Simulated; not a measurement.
## Charge transition levels of C started on a K site in cubic perovskite KTaO3

Supercell of 40 atoms (a = 7.971 Å, b = 7.971 Å, c = 7.971 Å, α = 90.00°, β = 90.00°, γ = 90.00°), the single k point (¼, ¼, ¼) without its symmetry partners, the program with PAW and plane waves, without spin–orbit coupling. Each charge state was relaxed with PBEsol; other functionals are single points on PBEsol atoms; where several starts ran, each row takes the lowest. The valence top and gap of the host come from its small cell on a dense mesh, with the band extrema sought between the mesh points, lined up by the mean potential. Energies hold the monopole and alignment terms (assumed dielectric constant 200) and put the Fermi level at the host's valence top.

PBEsol (host gap 2.13 eV):

```
charge  energy less that of q = +3 (eV)  moment (μB)  nearest atoms to the placed atom or the middle of the vacant sites (Å)
    +3                            0.000  0 (no spin)                        O 1.28, O 1.28, O 1.31, K 2.66, Ta 2.68, Ta 2.69
   +2*                            2.723          1.0                        O 1.37, O 1.37, O 1.39, Ta 2.70, Ta 2.72, K 2.85
    +1                            4.348  0 (no spin)                         O 1.37, O 1.37, Ta 2.63, O 2.65, O 2.65, O 2.67
     0                            7.075          1.0                         O 1.26, Ta 2.34, O 2.38, O 2.44, O 2.83, O 2.86
```

(1) Where do the PBEsol transition levels lie? A level (q/q′) is [E(q′) − E(q)]/(q − q′).

HSE06 (host gap 3.59 eV):

```csv
charge,energy less that of q = +3 (eV),moment (μB),nearest atoms to the placed atom or the middle of the vacant sites (Å)
+3,0.000,0 (no spin),"O 1.28, O 1.28, O 1.31, K 2.66, Ta 2.68, Ta 2.69"
+2,3.662,1.0,"O 1.37, O 1.37, O 1.39, Ta 2.70, Ta 2.72, K 2.85"
+1,6.228,0 (no spin),"O 1.37, O 1.37, Ta 2.63, O 2.65, O 2.65, O 2.67"
0,10.056,1.0,"O 1.26, Ta 2.34, O 2.38, O 2.44, O 2.83, O 2.86"
```

(2) Where do the HSE06 transition levels lie? A level (q/q′) is [E(q′) − E(q)]/(q − q′).

(3) By HSE06 the formation energies against the elements at the valence top are -1.68 eV (q = +3), 1.98 eV (q = +2), 4.54 eV (q = +1), 8.37 eV (q = 0). Which of these states is stable with the Fermi level 0.90 eV above the valence top?

* the charge sits partly or wholly in a band of the host, so this cell can't place a level with this state, and a match or miss with it says little.

A level within a few tenths of an eV of an edge may be shallow, or near the edge only because that functional's gap is too small. A cell of this size at one k point can't place a shallow carrier.

Semilocal functionals tend to spread a hole or an electron that a hybrid traps, and a hybrid on PBEsol atoms lacks the distortion that traps it.

Each state relaxed from few starts and may have missed a lower structure; the structure can change with the charge, also beyond the atoms listed.

The alignment term reaches 0.86 eV here, and the levels are uncertain by a good part of that.

The ideal cubic host may itself distort around the defect, which enters these energies.

By PBEsol the host's top filled band at this k point lies 0.18 eV below the valence top and its lowest empty band 0.80 eV above the conduction edge. A charge in those bands shifts the levels by as much, and the point-charge term doesn't apply to it.

A level outside the gap means that one of its two charge states isn't stable for a Fermi level in the gap, in this cell.

Results:

(1) Among the charges computed, from the valence top: (+3/+1) at 2.17 eV, above the gap; (+1/0) at 2.73 eV, above the gap.

(2) Among the charges computed, from the valence top: (+3/+1) at 3.11 eV; (+1/0) at 3.83 eV, above the gap. The state +2 is never the lowest among those computed.

(3) E(q) + q·E_F gives 1.02 eV (q = +3), 3.78 eV (q = +2), 5.44 eV (q = +1), 8.37 eV (q = 0), so q = +3 (charges beyond the list could lie lower).

The C–O distances suggest a change in carbon's oxidation state rather than simple filling of a rigid defect level. In the +3 state, three short bonds point to a carbonate-like unit, with C(IV) replacing K(I). At +1 only two short C–O bonds remain, as expected for C(II) with a lone pair, probably in a bent CO₂²⁻-like unit.

This accounts for the negative-U order in HSE06: a single added electron occupies a C–O antibonding orbital, whereas a second allows one bond to break and the pair to settle largely on carbon. The +2 radical is therefore unstable against disproportionation into +3 and +1.

Carbon here acts as a donor, with +3 favoured over most of the HSE06 gap. The two-electron level at 3.11 eV lies high in that gap, but whether +1 is reached in n-type material remains open. Energies against the elements don't establish solubility against competing carbonates or CO₂, nor a preference for the K site.

Run times: 22 timed runs behind this took 0.3 s to 7.6 min of wall time each (median 34 s), on 2 to 8 threads of Arm Neoverse V2 (where recorded), plus one NVIDIA GB300 GPU for 5 of the runs. For example: PBEsol single point (7 runs), 0.3 to 7.3 s each on 7 to 8 threads, plus one NVIDIA GB300 GPU for 3 of the runs; HSE06 single point (11 runs), 3.9 s to 7.6 min each on 2 to 8 threads, plus one NVIDIA GB300 GPU for 2 of the runs; PBEsol relaxation (3 runs, 40 atoms), 91 s to 3 min each on 7 threads. This isn't a like-for-like benchmark. Some machines were shared, and the program was a development build.
